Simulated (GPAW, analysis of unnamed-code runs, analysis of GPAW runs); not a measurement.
# Charge-transition level of the Co on the Ga site in GaAs (PBE) (GPAW), part 3 of 4

Subject: Co on the Ga site in GaAs. Wanted: its charge-transition level, in one set-up (PBE, plane waves 500 eV, 32-site cell, PBE lattice, k: the single point 1/4 1/4 1/4 then 2x2x2 shifted, no spin, dielectric constants 10.9 and 12.9 (handbook)). The model is a cell of 32 host atoms with 1 Ga taken out and 1 Co put in. The level is the Fermi energy at which two charge states have equal formation energy, after a correction for the images of the charge.

GPAW 26.7.0; PBE, plane waves 500 eV, 32-site cell, PBE lattice, k: the single point 1/4 1/4 1/4 then 2x2x2 shifted, no spin, dielectric constants 10.9 and 12.9 (handbook).

So far: The structure; Relaxation, charge 0; Single point, charge 0.

### Step 4. Relaxation, charge −1

Level of this step: GPAW plane-wave PAW DFT, PBE; relaxation of all atoms of a defect supercell (GPAW).

Input file run.py:

```python
import numpy as np
from ase.io import read, write
from ase.parallel import parprint, world
from gpaw import GPAW, PW
from ase.optimize import BFGS

atoms = read('POSCAR')
calc = GPAW(mode=PW(500),
            xc='PBE',
            kpts=[[0.25, 0.25, 0.25]],
            charge=-1,
            occupations={'name': 'fermi-dirac', 'width': 0.01},
            nbands=77,
            convergence={'density': 1e-05, 'forces': 0.001},
            maxiter=150,
            symmetry='off',
            txt='gpaw.txt')
atoms.calc = calc
opt = BFGS(atoms, trajectory='relax.traj', logfile='-')
done = opt.run(fmax=0.02, steps=80)
parprint('Converged:', done)
energy = atoms.get_potential_energy()
forces = atoms.get_forces()
parprint(f'Energy: {energy:.6f} eV, largest force {np.linalg.norm(forces, axis=1).max():.4f} eV/A')
calc.write('gs.gpw')
write('final.xyz', atoms)
for s in range(calc.get_number_of_spins()):
    parprint('Levels (eV), spin', s, calc.get_eigenvalues(kpt=0, spin=s)[-16:].round(3))
```

Input file POSCAR:

```
Ga Co Ga As
 1.0000000000000000
    -5.7666910817914703    5.7666910817914712   -5.7666910817914774
     5.7666910817914729    5.7666910817914792    5.7666910817914951
     5.7666910817914765   -5.7666910817914800   -5.7666910817914951
 Ga  Co  Ga  As 
   6   1   9  16
Direct
 -0.0019713169851746 -0.0047710882377653  0.0008719952699732
  0.0048487028341244  0.2553161374001245  0.7547856159992407
[... 1 atom line left out ...]
  0.0029075756659194  0.7549507190859427  0.2496948299874859
[... 2 atom lines left out ...]
  0.2455893745404977  0.5011888161198876  0.2502861806504592
[... 1 atom line left out ...]
  0.5030961841189263  0.0035725175095279  0.4983466576641065
  0.5022141582255107  0.2544378093389408  0.2556712536618735
  0.5058491801350837  0.5043688515926937  0.0040355847852423
[... 2 atom lines left out ...]
  0.7555547049526860  0.2544463948089108  0.0019148681485778
[... 1 atom line left out ...]
  0.7483630429017969  0.7480867734027372  0.5035290746619271
[... 2 atom lines left out ...]
  0.0024066744290174  0.5050771719347097  0.2496913122286954
[... 2 atom lines left out ...]
  0.2501339321027633  0.2531328730427907  0.2551744913889690
  0.2467252257651934  0.4971822424972727  0.0020521940619464
[... 4 atom lines left out ...]
  0.4983923507889553  0.7541725477486841  0.5020053461254301
[... 3 atom lines left out ...]
  0.7444207906111884  0.7461421354378541  0.2450396474852028
```

Launch:

```sh
> OMP_NUM_THREADS=1 mpirun -n 4 gpaw python run.py > stdout
```

Log:

```text
__  _  _
 | _ |_)|_||  |
 |__||  | ||/\| - 26.7.0

Input parameters:
  mode=PW(ecut=500.0),
  charge=-1,
  convergence={'density': 1e-05, 'forces': 0.001},
  kpts=KPoints(kpts=array([[0.25, 0.25, 0.25]])),
  maxiter=150,
  nbands=77,
  occupations=Occupations(name='fermi-dirac', width=0.01),
  symmetry=Symmetry(point_group=False, time_reversal=False),
  xc=XC(name='PBE')

Diagonalizing LCAO Hamiltonian
Converting LCAO to pw mode

                               Ga As

                                     Ga
                           As
                        Ga
                             As As
                             Co
                    As            As
                 Ga Ga         Ga  Ga
                      Ga As         Ga As
             As            As As
                            Ga
                  As            As
               Ga            Ga  Ga
                       As
                     Ga
                         As As
                          Ga

Atoms  # Å, Bohr magnetons
|    | symbol |         x |         y |         z |    initial magnetic moments |
|----|--------|-----------|-----------|-----------|-----------------------------|
|  0 |     Ga | -0.011117 | -0.043910 | -0.021174 | ( 0.0000,  0.0000,  0.0000) |
|  1 |     Ga |  5.796984 | -2.852325 | -2.908247 | ( 0.0000,  0.0000,  0.0000) |
|  2 |     Ga |  5.779842 | -0.046342 | -0.013396 | ( 0.0000,  0.0000,  0.0000) |
|  3 |     Ga |  5.776713 |  2.930422 |  2.896888 | ( 0.0000,  0.0000,  0.0000) |
|  4 |     Ga |  2.868864 | -2.840443 | -5.745487 | ( 0.0000,  0.0000,  0.0000) |
|  5 |     Ga |  2.906855 | -0.006308 | -2.927021 | ( 0.0000,  0.0000,  0.0000) |
|  6 |     Co |  2.917286 |  2.863116 |  0.030640 | ( 0.0000,  0.0000,  0.0000) |
|  7 |     Ga |  2.881605 |  5.811980 |  2.904462 | ( 0.0000,  0.0000,  0.0000) |
|  8 |     Ga | -0.006787 |  0.047991 | -5.754410 | ( 0.0000,  0.0000,  0.0000) |
|  9 |     Ga |  0.045527 |  2.889001 | -2.903227 | ( 0.0000,  0.0000,  0.0000) |
| 10 |     Ga |  0.014735 |  5.802343 | -0.031809 | ( 0.0000,  0.0000,  0.0000) |
| 11 |     Ga |  5.765758 |  2.906351 | -2.927729 | ( 0.0000,  0.0000,  0.0000) |
| 12 |     Ga | -2.905605 |  2.883804 | -5.721922 | ( 0.0000,  0.0000,  0.0000) |
| 13 |     Ga | -2.878694 |  5.813322 | -2.900779 | ( 0.0000,  0.0000,  0.0000) |
| 14 |     Ga |  2.887791 |  2.887951 | -5.816280 | ( 0.0000,  0.0000,  0.0000) |
| 15 |     Ga |  2.902103 |  5.725867 | -2.905290 | ( 0.0000,  0.0000,  0.0000) |
| 16 |     As |  4.353556 | -4.295101 | -4.296901 | ( 0.0000,  0.0000,  0.0000) |
| 17 |     As |  4.312029 | -1.471480 | -1.403688 | ( 0.0000,  0.0000,  0.0000) |
| 18 |     As |  4.338638 |  1.486610 |  1.458853 | ( 0.0000,  0.0000,  0.0000) |
| 19 |     As |  4.332420 |  4.372111 |  4.340100 | ( 0.0000,  0.0000,  0.0000) |
| 20 |     As |  1.459486 | -1.410911 | -4.360181 | ( 0.0000,  0.0000,  0.0000) |
| 21 |     As |  1.488806 |  1.430672 | -1.454218 | ( 0.0000,  0.0000,  0.0000) |
| 22 |     As |  1.456143 |  4.278050 |  1.432474 | ( 0.0000,  0.0000,  0.0000) |
| 23 |     As |  7.238920 |  1.402213 | -1.444718 | ( 0.0000,  0.0000,  0.0000) |
| 24 |     As | -1.454498 |  1.424599 | -4.279808 | ( 0.0000,  0.0000,  0.0000) |
| 25 |     As | -1.407097 |  4.346164 | -1.412391 | ( 0.0000,  0.0000,  0.0000) |
| 26 |     As |  4.301523 |  1.401536 | -4.343377 | ( 0.0000,  0.0000,  0.0000) |
| 27 |     As |  4.369915 |  4.328245 | -1.419904 | ( 0.0000,  0.0000,  0.0000) |
| 28 |     As | -4.319641 |  4.373698 | -4.314950 | ( 0.0000,  0.0000,  0.0000) |
| 29 |     As |  1.461434 |  1.425040 | -7.165552 | ( 0.0000,  0.0000,  0.0000) |
| 30 |     As |  1.412522 |  4.329817 | -4.365357 | ( 0.0000,  0.0000,  0.0000) |
| 31 |     As |  1.422994 |  7.182548 | -1.403141 | ( 0.0000,  0.0000,  0.0000) |

Unit cell  # Å
| periodic |         x |         y |         z |  lengths |     angles |
|----------|-----------|-----------|-----------|----------|------------|
|      yes | -5.766691 |  5.766691 | -5.766691 | 9.988202 | 109.471221 |
|      yes |  5.766691 |  5.766691 |  5.766691 | 9.988202 | 109.471221 |
|      yes |  5.766691 | -5.766691 | -5.766691 | 9.988202 | 109.471221 |

Number of symmetries: 1
Symmetry operations  # r_c * U_cc + t_c -> r_c
|   | kind |            matrix            |
|---|------|------------------------------|
| 0 |  E   |  1, 0, 0,  0, 1, 0,  0, 0, 1 |

BZ-sampling:
  Number of BZ points: 1
  Number of IBZ points: 1

K-points  # in reciprocal-cell coordinates
|   |                                coordinates |     weight |
|---|--------------------------------------------|------------|
| 0 | (  0.25000000,   0.25000000,   0.25000000) | 1.00000000 |

Plane wave coefficients: 19512
Cutoff: 500.0 eV

Spin-components: 1 (collinear spins)
Bands:           77
Projectors:      161
Spin-degeneracy: 2
Datatype:        complex128

Density:
  Valence electrons: 134.0
  Components: 1
  Grid points: [54 54 54]
  Charge: -1.0  # |e|

Potential:
  Grid points: [54 54 54]

species:
  Ga:
    name:    Gallium
    Z:       31.0
    valence: 3
    core:    28
    charge:  0.0  # [|e|]
    compensation charges:
      type: gauss
      rc: 0.37  # [Å]
      lmax: 2
    cutoffs:
      filter: 2.06  # [Å]
      core: 4.17  # [Å]
    projectors
    | kind |    occ | energy [eV] | rcut [Å] |
    |------|--------|-------------|----------|
    |   4s |  2.000 |      -8.945 |    1.164 |
    |   4p |  1.000 |      -2.580 |    1.164 |
    |    s |        |      18.266 |    1.164 |
    |    p |        |      24.631 |    1.164 |
    |    d |        |       0.000 |    1.164 |

    Using partial waves for Ga as LCAO basis

  Co:
    name:    Cobalt
    Z:       27.0
    valence: 9
    core:    18
    charge:  0.0  # [|e|]
    compensation charges:
      type: gauss
      rc: 0.32  # [Å]
      lmax: 2
    cutoffs:
      filter: 1.87  # [Å]
      core: 2.55  # [Å]
    projectors
    | kind |    occ | energy [eV] | rcut [Å] |
    |------|--------|-------------|----------|
    |   4s |  2.000 |      -5.469 |    1.005 |
    |   4p |  0.000 |      -1.277 |    1.058 |
    |   3d |  7.000 |      -8.205 |    1.005 |
    |    s |        |      21.742 |    1.005 |
    |    p |        |      25.934 |    1.058 |
    |    d |        |      19.007 |    1.005 |

    Using partial waves for Co as LCAO basis

  As:
    name:    Arsenic
    Z:       33.0
    valence: 5
    core:    28
    charge:  0.0  # [|e|]
    compensation charges:
      type: gauss
      rc: 0.33  # [Å]
      lmax: 2
    cutoffs:
      filter: 1.87  # [Å]
      core: 2.96  # [Å]
[...]
|      yes |  5.766691 | -5.766691 | -5.766691 | 9.988202 | 109.471221 |

convergence criteria:
- Maximum integral of absolute [dens]ity change: 1e-05 electrons / valence electron
- Maximum change in the atomic [forces] across last 2 cycles: 0.001 eV/Ang OR
Maximum error relative to the maximum force is below inf
- Maximum [total energy] change in last 3 cyles: 0.0005 eV / valence electron
- Maximum integral of absolute [eigenst]ate change: 4e-08 eV^2 / valence electron
maximum number of iterations: 150

SCF iterations
|iter     | |      energy | eigst |  dens |force |
|---------|-|-------------|-------|-------|------|
|iter:   1| | -128.546952c| -5.20 |       |      |
|iter:   2| | -128.546920c| -6.53 | -3.49 |      |
|iter:   3| | -128.546896c| -6.87 | -3.63 |      |
|iter:   4| | -128.546878c| -6.53 | -3.76 |      |
|iter:   5| | -128.546874c| -6.67 | -3.96 |      |
[...]
|iter:   8| | -128.546873c| -7.73c| -4.43 |      |
|iter:   9| | -128.546873c| -7.77c| -4.74 |      |
|iter:  10| | -128.546873c| -8.40c| -4.89 |      |
|iter:  11| | -128.546873c| -8.33c| -5.22c|-1.79 |
|iter:  12| | -128.546873c| -9.18c| -5.19c|-2.76 |
|iter:  13| | -128.546873c| -9.17c| -5.54c|-3.56c|

Converged in 13 steps
Energy contributions relative to reference atoms: (reference = -1815220.360442)

Energy contributions:
  Kinetic:         334.571646
  Coulomb:        -287.863232
  Zero:              0.325019
  External:          0.000000
  Xc:             -175.559562
  Entropy:          -0.041486
  Spinorbit:         0.000000
  ----------------------------
  Free energy:    -128.567616
  Extrapolated:   -128.546873

dipole moment: (-97.592488, -39.684677, 164.806429)  # |e|*Ang

Fermi level: 4.886
Eigenvalues  # (at kpt = [0.250, 0.250, 0.250])
| band index |      eig [eV] | occ [0-2] |
|------------|---------------|-----------|
[...]
|        ... |               |           |
[...]
|        ... |               |           |
[...]
Gap: 0.002 eV
Transition (v -> c):
  (s=0, k=0, n=66, [0.25, 0.25, 0.25]) -> (s=0, k=0, n=67, [0.25, 0.25, 0.25])
No difference between direct/indirect transitions

Forces  # eV/Ang
|        x |        y |        z |
|----------|----------|----------|
[...]
Ga As

                                    Ga
                           As
                        Ga
                             As As
                             Co
                 Ga As         Ga As
                     Ga  As        Ga  As
                      Ga            Ga
             As            As As
                            Ga
                  As            As
               Ga            Ga  Ga
                       As
                    Ga
                         As As
                          Ga

Atoms  # Å, Bohr magnetons
|    | symbol |         x |         y |         z |    initial magnetic moments |
|----|--------|-----------|-----------|-----------|-----------------------------|
[...]
|  6 |     Co |  2.892149 |  2.887087 |  0.002313 | ( 0.0000,  0.0000,  0.0000) |
[...]
|  8 |     Ga | -0.026795 | -0.025668 | -5.799854 | ( 0.0000,  0.0000,  0.0000) |
|  9 |     Ga |  0.041632 |  2.854489 | -2.855556 | ( 0.0000,  0.0000,  0.0000) |
| 10 |     Ga |  0.043817 |  5.736561 |  0.032726 | ( 0.0000,  0.0000,  0.0000) |
| 11 |     Ga |  5.745329 |  2.923915 | -2.853487 | ( 0.0000,  0.0000,  0.0000) |
| 12 |     Ga | -2.874253 |  2.889915 | -5.764514 | ( 0.0000,  0.0000,  0.0000) |
| 13 |     Ga | -2.839771 |  5.802297 | -2.909559 | ( 0.0000,  0.0000,  0.0000) |
| 14 |     Ga |  2.894405 |  2.887143 | -5.765572 | ( 0.0000,  0.0000,  0.0000) |
| 15 |     Ga |  2.926107 |  5.743290 | -2.856271 | ( 0.0000,  0.0000,  0.0000) |
[...]
| 24 |     As | -1.433159 |  1.431832 | -4.321287 | ( 0.0000,  0.0000,  0.0000) |
| 25 |     As | -1.415731 |  4.328934 | -1.442759 | ( 0.0000,  0.0000,  0.0000) |
| 26 |     As |  4.340410 |  1.443391 | -4.312074 | ( 0.0000,  0.0000,  0.0000) |
| 27 |     As |  4.224899 |  4.225694 | -1.342151 | ( 0.0000,  0.0000,  0.0000) |
| 28 |     As | -4.316696 |  4.348404 | -4.322256 | ( 0.0000,  0.0000,  0.0000) |
| 29 |     As |  1.448431 |  1.444402 | -7.220088 | ( 0.0000,  0.0000,  0.0000) |
| 30 |     As |  1.448963 |  4.332952 | -4.312171 | ( 0.0000,  0.0000,  0.0000) |
| 31 |     As |  1.451974 |  7.197459 | -1.440761 | ( 0.0000,  0.0000,  0.0000) |

Unit cell  # Å
| periodic |         x |         y |         z |  lengths |     angles |
|----------|-----------|-----------|-----------|----------|------------|
|      yes | -5.766691 |  5.766691 | -5.766691 | 9.988202 | 109.471221 |
|      yes |  5.766691 |  5.766691 |  5.766691 | 9.988202 | 109.471221 |
|      yes |  5.766691 | -5.766691 | -5.766691 | 9.988202 | 109.471221 |

convergence criteria:
- Maximum integral of absolute [dens]ity change: 1e-05 electrons / valence electron
- Maximum change in the atomic [forces] across last 2 cycles: 0.001 eV/Ang OR
Maximum error relative to the maximum force is below inf
- Maximum [total energy] change in last 3 cyles: 0.0005 eV / valence electron
- Maximum integral of absolute [eigenst]ate change: 4e-08 eV^2 / valence electron
maximum number of iterations: 150

SCF iterations
|iter     | |      energy | eigst |  dens |force |
|---------|-|-------------|-------|-------|------|
|iter:   1| | -128.547029c| -5.26 |       |      |
|iter:   2| | -128.547002c| -6.45 | -3.55 |      |
|iter:   3| | -128.546989c| -6.92 | -3.70 |      |
|iter:   4| | -128.546972c| -6.90 | -3.79 |      |
|iter:   5| | -128.546968c| -6.77 | -3.99 |      |
|iter:   6| | -128.546968c| -7.54c| -4.29 |      |
|iter:   7| | -128.546968c| -8.09c| -4.43 |      |
|iter:   8| | -128.546967c| -7.75c| -4.55 |      |
|iter:   9| | -128.546967c| -8.02c| -4.83 |      |
|iter:  10| | -128.546967c| -8.57c| -4.98 |      |
|iter:  11| | -128.546967c| -8.58c| -5.06c|-1.73 |
|iter:  12| | -128.546967c| -9.15c| -5.40c|-3.51c|

Converged in 12 steps
Energy contributions relative to reference atoms: (reference = -1815220.360442)

Energy contributions:
  Kinetic:         334.566111
  Coulomb:        -287.858893
  Zero:              0.325061
  External:          0.000000
  Xc:             -175.558506
  Entropy:          -0.041479
  Spinorbit:         0.000000
  ----------------------------
  Free energy:    -128.567707
  Extrapolated:   -128.546967

dipole moment: (-97.614529, -39.691995, 164.778963)  # |e|*Ang

Fermi level: 4.887
Eigenvalues  # (at kpt = [0.250, 0.250, 0.250])
| band index |      eig [eV] | occ [0-2] |
|------------|---------------|-----------|
[...]
|        ... |               |           |
[...]
|         68 |         4.888 |     0.944 |
|         69 |         5.651 |     0.000 |
|         70 |         5.654 |     0.000 |
|         71 |         5.655 |     0.000 |
|         72 |         5.862 |     0.000 |
|         73 |         6.534 |     0.000 |
|         74 |         6.544 |     0.000 |
|        ... |               |           |
|         76 |         6.547 |     0.000 |

Gap: 0.002 eV
Transition (v -> c):
  (s=0, k=0, n=66, [0.25, 0.25, 0.25]) -> (s=0, k=0, n=67, [0.25, 0.25, 0.25])
No difference between direct/indirect transitions

Forces  # eV/Ang
|        x |        y |        z |
|----------|----------|----------|
[...]
|  0.00117 |  0.00152 | -0.00484 |  # As  24
| -0.00004 |  0.00091 | -0.00198 |  # As  25
| -0.00224 |  0.00389 | -0.00376 |  # As  26
|  0.00036 | -0.00703 | -0.00062 |  # As  27
|  0.00273 | -0.00328 | -0.00266 |  # As  28
| -0.00531 | -0.00009 | -0.00203 |  # As  29
|  0.00162 |  0.00085 | -0.00326 |  # As  30
|  0.00289 |  0.00434 | -0.00474 |  # As  31

# Writing to gs.gpw (mode='')
```

The run converged, but on settings that a careful run would not use, so its numbers are not the defect's.

(Continued in part 4 of 4.)

[Logs are printed without paths, hosts, clocks, repeated set-up lines and the standing remarks that a program may print on its own settings, such as how far it seeks lower states.]

[Hosts, paths, dates, database ids (printed as entryN), source tags and the programs' standing remarks are cut or masked in the printed files.]

[For some hosts the program warned that the k-mesh of the response run may be too coarse for force constants and the static dielectric constant; such warnings are not shown here.]
